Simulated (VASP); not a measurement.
# BN: electron-phonon matrix elements along a path, 4 variants

BN, F-43m (no. 216), 2 atoms in the cell. PBEsol, electron-phonon matrix elements; PAW potentials N, B (PBE set).

| Variation | Matrix elements (ELPH_DECOMPOSE) | Coupling from Gamma to X, over all modes and the final bands (meV) | Coupling from Gamma to L, over all modes and the final bands (meV) | Coupling from Gamma to K, over all modes and the final bands (meV) | Coupling from Gamma to W, over all modes and the final bands (meV) | Final bands summed | Time (s) |
|---|---|---|---|---|---|---|---|
| highest valence state at Gamma | VDPR | 683 | 746 | 678 | 667 | 4 | 964 |
| lowest conduction state at Gamma | VDPR | 996 | 982 | 975 | 969 | 4 | 964 |
| highest valence state at Gamma, pseudo matrix elements | VDQ | 723 | 792 | 718 | 706 | 4 | 964 |
| lowest conduction state at Gamma, pseudo matrix elements | VDQ | 979 | 975 | 970 | 979 | 4 | 964 |

Limits: Values that sum over different numbers of final bands can't be compared.

## Input of the first row

INCAR.step1:
```
SYSTEM = BN
PREC     = Accurate       ! precision mode
ENCUT    = 520            ! plane-wave cutoff, eV
EDIFF    = 1E-8           ! SCF threshold, eV
LREAL    = .FALSE.        ! projectors in reciprocal space
LASPH    = .TRUE.         ! aspherical terms in the spheres
LWAVE    = .FALSE.        ! write WAVECAR
LCHARG   = .FALSE.        ! write CHGCAR
ALGO     = Normal         ! electronic algorithm
NELM     = 100            ! most SCF steps
ISMEAR   = 0              ! smearing method
SIGMA    = 0.01           ! smearing width, eV
EFERMI   = MIDGAP       
GGA      = PS             ! functional
IBRION   = 2              ! ionic algorithm
ISIF     = 3              ! what is computed and relaxed
NSW      = 60             ! ionic steps
EDIFFG   = -0.001         ! ionic threshold
```

INCAR.step2, as INCAR.step1 but for:
```
- IBRION = 2
- ISIF = 3
- NSW = 60
- EDIFFG = -0.001
+ LEPSILON = .TRUE.
```

INCAR.step3:
```
SYSTEM = BN
PREC     = Accurate       ! precision mode
ENCUT    = 520            ! plane-wave cutoff, eV
EDIFF    = 1E-6           ! SCF threshold, eV
LREAL    = .FALSE.        ! projectors in reciprocal space
LASPH    = .TRUE.         ! aspherical terms in the spheres
LWAVE    = .FALSE.        ! write WAVECAR
LCHARG   = .FALSE.        ! write CHGCAR
ALGO     = Normal         ! electronic algorithm
NELM     = 100            ! most SCF steps
ISMEAR   = 0              ! smearing method
SIGMA    = 0.01           ! smearing width, eV
EFERMI   = MIDGAP       
GGA      = PS             ! functional
IBRION   = 6              ! ionic algorithm
NFREE    = 2            
POTIM    = 0.015          ! step
NSW      = 1              ! ionic steps
ELPH_POT_GENERATE= .TRUE.       
ELPH_POT_LATTICE= 0.0000000000 1.8038036895 1.8038036895 1.8038036895 0.0000000000 1.8038036895 1.8038036895 1.8038036895 0.0000000000
PHON_DIELECTRIC= 4.63172 0.00000 0.00000 0.00000 4.63172 0.00000 0.00000 0.00000 4.63172
PHON_BORN_CHARGES= -1.89967 0.00000 0.00000 0.00000 -1.89967 0.00000 0.00000 0.00000 -1.89967 1.89967 0.00000 0.00000 0.00000 1.89967 0.00000 0.00000 0.00000 1.89967
KPAR     = 4             
```

INCAR.step4:
```
SYSTEM = BN
PREC     = Accurate       ! precision mode
ENCUT    = 520            ! plane-wave cutoff, eV
EDIFF    = 1E-8           ! SCF threshold, eV
LREAL    = .FALSE.        ! projectors in reciprocal space
LASPH    = .TRUE.         ! aspherical terms in the spheres
LWAVE    = .FALSE.        ! write WAVECAR
LCHARG   = .FALSE.        ! write CHGCAR
ALGO     = Normal         ! electronic algorithm
NELM     = 100            ! most SCF steps
ISMEAR   = 0              ! smearing method
SIGMA    = 0.01           ! smearing width, eV
EFERMI   = MIDGAP       
GGA      = PS             ! functional
ELPH_RUN = .TRUE.       
ELPH_DRIVER= MELS         
ELPH_DECOMPOSE= VDPR         
ELPH_SELFEN_IKPT= 1            
ELPH_SELFEN_BAND_START= 1            
ELPH_SELFEN_BAND_STOP= 4            
ELPH_NBANDS= 4            
ELPH_IGNORE_IMAG_PHONONS= .TRUE.        
```

KPOINTS.step1:
```
k-points
0
Gamma
  14 14 14
```

KPOINTS.step2:
```
k-points
0
Gamma
  16 16 16
```

KPOINTS.step3:
```
Automatic mesh
0
Gamma
  3 3 3
  0 0 0
```

KPOINTS.step4:
```
k-points
0
Gamma
  9 9 9
```

KPOINTS_ELPH:
```
path GXWKGLUWLK,UX
11
line-mode
reciprocal
 0.0000000000  0.0000000000  0.0000000000  G
 0.5000000000  0.0000000000  0.5000000000  X

 0.5000000000  0.0000000000  0.5000000000  X
 0.5000000000  0.2500000000  0.7500000000  W

 0.5000000000  0.2500000000  0.7500000000  W
 0.3750000000  0.3750000000  0.7500000000  K

 0.3750000000  0.3750000000  0.7500000000  K
[... 10 lines left out ...]

 0.5000000000  0.2500000000  0.7500000000  W
 0.5000000000  0.5000000000  0.5000000000  L

 0.5000000000  0.5000000000  0.5000000000  L
 0.3750000000  0.3750000000  0.7500000000  K

 0.6250000000  0.2500000000  0.6250000000  U
 0.5000000000  0.0000000000  0.5000000000  X
```

POSCAR.step1:
```
BN
1.0
    0.0000000000      1.8130010000      1.8130010000
    1.8130010000      0.0000000000      1.8130010000
    1.8130010000      1.8130010000      0.0000000000
N B
1 1
Direct
    0.2500000000      0.2500000000      0.2500000000
    0.0000000000      0.0000000000      0.0000000000
```

POSCAR.step2:
```
N  B
 1.0000000000000000
    -0.0000000000000000    1.8038036895337402    1.8038036895337402
     1.8038036895337402    0.0000000000000000    1.8038036895337402
     1.8038036895337402    1.8038036895337402   -0.0000000000000000
 N   B
   1   1
Direct
  0.2500000000000000  0.2500000000000000  0.2500000000000000
  0.0000000000000000  0.0000000000000000 -0.0000000000000000
```

POSCAR.step3:
```
N  B
 1.0000000000000000
     0.0000000000000000    5.4114110686012200    5.4114110686012200
     5.4114110686012200    0.0000000000000000    5.4114110686012200
     5.4114110686012200    5.4114110686012200    0.0000000000000000
 N   B
  27  27
Direct
  0.0833333333333333  0.0833333333333333  0.0833333333333333
  0.0833333333333334  0.0833333333333334  0.4166666666666666
  0.0833333333333334  0.0833333333333334  0.7499999999999999
  0.0833333333333333  0.4166666666666666  0.0833333333333334
  0.0833333333333334  0.4166666666666666  0.4166666666666666
  0.0833333333333332  0.4166666666666666  0.7500000000000001
  0.0833333333333333  0.7499999999999999  0.0833333333333334
  0.0833333333333334  0.7500000000000001  0.4166666666666666
  0.0833333333333334  0.7499999999999999  0.7499999999999999
  0.4166666666666666  0.0833333333333333  0.0833333333333334
  0.4166666666666666  0.0833333333333334  0.4166666666666666
  0.4166666666666666  0.0833333333333332  0.7500000000000001
  0.4166666666666666  0.4166666666666666  0.0833333333333334
  0.4166666666666666  0.4166666666666666  0.4166666666666666
  0.4166666666666666  0.4166666666666666  0.7500000000000001
  0.4166666666666668  0.7500000000000001  0.0833333333333332
  0.4166666666666666  0.7500000000000001  0.4166666666666666
  0.4166666666666668  0.7499999999999999  0.7499999999999999
  0.7499999999999999  0.0833333333333333  0.0833333333333334
  0.7500000000000001  0.0833333333333334  0.4166666666666666
  0.7499999999999999  0.0833333333333334  0.7499999999999999
  0.7500000000000001  0.4166666666666668  0.0833333333333332
  0.7500000000000001  0.4166666666666666  0.4166666666666666
  0.7499999999999999  0.4166666666666668  0.7499999999999999
  0.7499999999999999  0.7499999999999999  0.0833333333333334
  0.7499999999999999  0.7499999999999999  0.4166666666666668
  0.7499999999999999  0.7499999999999999  0.7499999999999999
  0.0000000000000000  0.0000000000000000 -0.0000000000000000
  0.0000000000000000  0.0000000000000000  0.3333333333333333
  0.0000000000000000  0.0000000000000000  0.6666666666666666
  0.0000000000000000  0.3333333333333333 -0.0000000000000000
 -0.0000000000000000  0.3333333333333333  0.3333333333333334
  0.0000000000000001  0.3333333333333334  0.6666666666666665
  0.0000000000000000  0.6666666666666666 -0.0000000000000000
  0.0000000000000000  0.6666666666666667  0.3333333333333333
 -0.0000000000000001  0.6666666666666665  0.6666666666666667
  0.3333333333333333  0.0000000000000000 -0.0000000000000000
  0.3333333333333333 -0.0000000000000000  0.3333333333333334
  0.3333333333333334  0.0000000000000001  0.6666666666666665
  0.3333333333333333  0.3333333333333333 -0.0000000000000000
  0.3333333333333333  0.3333333333333333  0.3333333333333333
  0.3333333333333333  0.3333333333333333  0.6666666666666667
  0.3333333333333333  0.6666666666666666 -0.0000000000000000
  0.3333333333333334  0.6666666666666669  0.3333333333333332
  0.3333333333333331  0.6666666666666664  0.6666666666666669
  0.6666666666666666  0.0000000000000000 -0.0000000000000000
  0.6666666666666667  0.0000000000000000  0.3333333333333333
  0.6666666666666665 -0.0000000000000001  0.6666666666666667
  0.6666666666666666  0.3333333333333333 -0.0000000000000000
  0.6666666666666669  0.3333333333333334  0.3333333333333332
  0.6666666666666664  0.3333333333333331  0.6666666666666669
  0.6666666666666666  0.6666666666666666 -0.0000000000000000
  0.6666666666666666  0.6666666666666666  0.3333333333333334
  0.6666666666666666  0.6666666666666666  0.6666666666666666
```

Commands (each step's output is kept before the next begins):
```
cat potpaw_PBE.64/N/POTCAR potpaw_PBE.64/B/POTCAR > POTCAR
cp INCAR.step1 INCAR
cp KPOINTS.step1 KPOINTS
cp POSCAR.step1 POSCAR
mpirun -np 4 vasp_std > vasp.out
cp CONTCAR POSCAR
cp INCAR.step2 INCAR
cp KPOINTS.step2 KPOINTS
cp POSCAR.step2 POSCAR
mpirun -np 4 vasp_std > vasp.out
cp INCAR.step3 INCAR
cp KPOINTS.step3 KPOINTS
cp POSCAR.step3 POSCAR
mpirun -np 4 vasp_std > vasp.out
cp CONTCAR_ELPH POSCAR
cp INCAR.step4 INCAR
cp KPOINTS.step4 KPOINTS
mpirun -np 4 vasp_std > vasp.out
```

Changes of the last row against the first:
```
(step 4)
- ELPH_DECOMPOSE = VDPR
- ELPH_SELFEN_BAND_STOP = 4
- ELPH_NBANDS = 4
+ ELPH_DECOMPOSE = VDQ
+ ELPH_SELFEN_BAND_STOP = 8
+ ELPH_NBANDS = 8
```

VASP 6.6.1 took 964 s on 4 cores (Intel Xeon 6975P-C (Granite Rapids)), a shared host.
